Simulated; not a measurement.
## Two runs on TaSe2

The structure comes from a relaxation in the same program, started in the fluorite type, and has space group Fm-3m. Whether it is a known phase or the ground state wasn't checked.

First run: DFT, PBE, PAW with the program's default frozen-core files, scalar-relativistic.

Command: `dft run input.yaml --threads 1 --pin off --max-ram 3072MiB --backend cpu --events-out ev --progress --plain --runs-dir out` The run took 28 s on 1 thread of Intel(R) Xeon(R) 6975P-C (Granite Rapids) (shared host).

```yaml
crystal:
  lattice:
    - [0.0, 3.1815486151, 3.1815486151]
    - [3.1815486151, 0.0, 3.1815486151]
    - [3.1815486151, 3.1815486151, 0.0]
  atoms:
    - { symbol: Ta, position: [0.0, 0.0, 0.0] }
    - { symbol: Se, position: [0.25, 0.25, 0.25] }
    - { symbol: Se, position: [0.75, 0.75, 0.75] }
kpoints:
  mp_grid: { grid: [12, 12, 12] }
  band_path:
    path:
      - [0.0, 0.0, 0.0]
      - [0.5, 0.0, 0.5]
      - [0.625, 0.25, 0.625]
      - [0.375, 0.375, 0.75]
      - [0.0, 0.0, 0.0]
      - [0.5, 0.5, 0.5]
      - [0.5, 0.25, 0.75]
      - [0.5, 0.0, 0.5]
    npoints: 14
scf:
  occupations: { method: fermi_dirac, width: 0.05 }
hamiltonian:
  xc: pbe
  pseudopotentials: { kind: paw }
output:
  forces: true
  stress: true
  eigenvalues: true
  efg: { contact_densities: true }
  populations: true
  bader: true
  dos: { projected: true, de: 0.2, e_range: [-14, 8] }
  write_density: true
  write_potential: true
  elf: true
  volumetric_format: npy
```

Result: converged; pressure 0.04 GPa; 8 SCF iterations.

Spin polarisation is left out, and whether a magnetic state lies lower isn't shown here.

No spin–orbit coupling, which matters for the heavy atoms here.

A second input differs as follows:

```diff
@@ -22,5 +22,7 @@
     npoints: 14
 scf:
-  occupations: { method: fermi_dirac, width: 0.05 }
+  occupations: { method: fermi_dirac, width: 0.3 }
+  n_extra_bands: 0
+  max_iter: 100
 hamiltonian:
   xc: pbe
@@ -32,9 +34,3 @@
   efg: { contact_densities: true }
   populations: true
-  bader: true
-  dos: { projected: true, de: 0.2, e_range: [-14, 8] }
-  write_density: true
-  write_potential: true
-  elf: true
-  volumetric_format: npy
```

Problem. What is wrong with it, and what does the program do?

Solution. The fault is too few bands. The run refused before any iteration. The log ends:
```
Error: inconsistent input (scf.n_extra_bands, scf.occupations.method): n_bands = 23 leaves no empty band above the 23 bands per channel that the deck's 45 electrons occupy, and the occupations search for the Fermi level (a smearing at a finite width, or tetrahedra): a level found among occupied bands alone can fill a metal as an insulator; raise scf.n_extra_bands until at least 24 bands are solved (omitted, it auto-derives to 29) (see scf.n_extra_bands in the input reference)
```
